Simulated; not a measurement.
NaAg$_{2}$: reading a single point

```
Ag Na
1.0
     0.00986    4.04441    4.13530
     4.01201    0.01977    4.12538
     4.04919    4.07168   -0.01741
Ag Na
4 2
Direct
  0.63471 0.61987 0.64180
  0.12185 0.63542 0.63164
  0.60408 0.64835 0.10052
  0.64424 0.05624 0.67374
  0.98367 0.03030 0.95423
  0.22676 0.27126 0.23736
```

Method: PBE, no spin polarisation; PAW, plane waves to 420 eV, 4×4×4 (shifted by 0.5, 0, 0 steps) mesh, fermi-dirac occupations (width 0.1 eV), atoms fixed.

Question: Metal or insulator?

Answer: It is a metal, with about 2 states/eV a cell as the mean within 0.25 eV of the Fermi level.

Question: What does the stress say?

Answer: The pressure is 2.5 GPa (compression positive), so with the atoms held at these fractions the cell would first expand; the forces are large, so a full relaxation may end otherwise. The principal stresses 0.4, 2.5, 4.7 GPa differ, so its shape would change too.

Question: Which atom feels the largest force, and which way?

Answer: The largest is on Ag4: 3.95 eV/Å, components (1.45, -2.74, 2.45). It makes 155° with the line to a nearest neighbour, Ag3 at 2.43 Å, pointing away from it.

Question: Is it stable against the elements?

Answer: 0.06 eV an atom against the elements' usual phases (free molecules for gases, crystals otherwise, with no correction for O₂ or N₂), so at this geometry it isn't bound against them. Relaxing would lower it.

Question: Which element gives electrons and which takes them?

Answer: Bader charges in e: Na +0.77, Ag -0.38. In the mean Na gives up most and Ag takes most.

Question: What do density and ELF say about some of the short contacts?

Answer: Ag–Ag at 2.43 Å: least valence density 0.51 e/Å³ and ELF 0.18 there. Na–Ag at 3.01 Å: least valence density 0.08 e/Å³ and ELF 0.04 there. Na–Na at 3.39 Å: least valence density 0.03 e/Å³ and ELF 0.10 there, so no covalent bond. Both are smooth PAW fields, read partly inside the augmentation spheres.

Origin: a known structure type with other elements, at an estimated volume, so it need not be a known compound. Caveats: the k mesh is coarse if the cell is a metal; atoms or cell far from equilibrium.

Cost: the run behind this (6 atoms in its input) needed 67 s of wall time on one thread (processor not recorded). The program was a development build.
